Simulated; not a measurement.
These are results of DFT PBE, scalar-relativistic, plane waves, PAW, not measurements. Settings: cutoff 420 eV, Γ-centred meshes spaced at most about 0.3 Å⁻¹, and about 0.25 Å⁻¹ or finer for metals (2π included), Gaussian smearing. Spin is collinear in cells that carry moments; the others ran without spin or lost their moments.

All energies are static (0 K, no zero-point motion).

Compare these two cells of ScBiTe3, each relaxed at this level.

A. (no moments) Space group Pm-3m (No. 221), cubic, a = 5.529 Å. Sc is surrounded by 6 Te at 2.76 Å; around Bi lie 12 Te at 3.91 Å; around Te lie 2 Sc at 2.76 Å, 4 Bi at 3.91 Å and 8 Te at 3.91 Å.

B. (parallel moments up to 0.6 μB) Space group Pm-3m (No. 221), cubic, a = 5.825 Å. Around Sc lie 12 Te at 4.12 Å; Bi is surrounded by 6 Te at 2.91 Å; around Te lie 2 Bi at 2.91 Å, 4 Sc at 4.12 Å and 8 Te at 4.12 Å.

Question: Which placement of the atoms is lower in energy, and by how much?

Answer: A is lower, by 0.59 eV/atom. The two share one framework of sites and differ in which element sits where. A has the cubic perovskite type, space group Pm-3m (No. 221), 33.8 Å³/atom and no gap on its mesh; B has the cubic perovskite type, space group Pm-3m (No. 221), 39.5 Å³/atom and no gap. Counting Te atoms around Bi and Sc (those within 1.25 times the shortest such distance or 1.15 times the sum of covalent radii; the shortest distance is added where it is long for a bond), A has Sc 6, Bi 12 from 3.9 Å and B has Sc 12 from 4.1 Å, Bi 6. Their magnetic states differ too. The denser one is the lower, and pressure would at first widen the difference. Both come from invented guesses. The lowest form computed isn't among them: it has space group P4mm (No. 99), 34.5 Å³/atom and lies 212 meV/atom below the best shown.

These runs have no spin–orbit coupling, which can matter for Bi and Te. Another magnetic order may lie lower.
